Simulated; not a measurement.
Formation energy of RbAu (CsCl type)

```yaml
crystal:
  lattice:
    - [4.19730, 0.00000, 0.00000]
    - [0.00000, 4.19730, 0.00000]
    - [0.00000, 0.00000, 4.19730]
  atoms:
    - { symbol: Rb, position: [0.00000, 0.00000, 0.00000] }
    - { symbol: Au, position: [0.50000, 0.50000, 0.50000] }
```

The cell comes from a relaxation on PAW files under the same functional, begun from a prototype that needn't be the stable phase.

All numbers are PBE results (scalar-relativistic) from the program, with a Γ-centred 9×9×9 k mesh, Fermi–Dirac smearing of 0.05 eV, no spin polarisation. Methods: LAPW: all electrons, basis error target 0.5 meV/atom; PAW: frozen-core files, cutoff 420 eV.

The elements are taken as Au fcc, Rb bcc, each relaxed on PAW files under the same functional and computed by the same method as the compound; zero-point and thermal terms are left out.

Spin–orbit coupling is left out, which matters for the heavy atoms.

(1) What is the formation energy by LAPW, and how far do the other methods lie from it?

(2) Give the LAPW value for one formula unit in kJ/mol.

(3) How does the cell move when LAPW relaxes it further?

(4) What Bader charges does the PAW density give?

Results:

(1) -0.273 eV/atom; PAW +0.2 meV/atom. The compound is bound against these elements; other compounds of the system weren't compared.

(2) -0.273 eV/atom × 2 atoms × 96.485 kJ/(mol·eV) = -52.7 kJ/mol, at zero temperature and without zero-point motion.

(3) It takes no step: the LAPW pressure of -0.02 GPa and the forces already lie within the run's tolerances.

(4) Rb1 +0.77 e, Au2 -0.77 e.

Cost: 3 timed runs behind this (inputs of 2 atoms) took 10 to 18 s of wall time each, on one thread of Arm Neoverse V2. Launch command: `dft run input.yaml --threads 1 --pin off --max-ram 2048MiB --backend cpu --events-out ev --progress --plain --runs-dir out`. The hosts were shared, so the times are rough. The program was a development build.
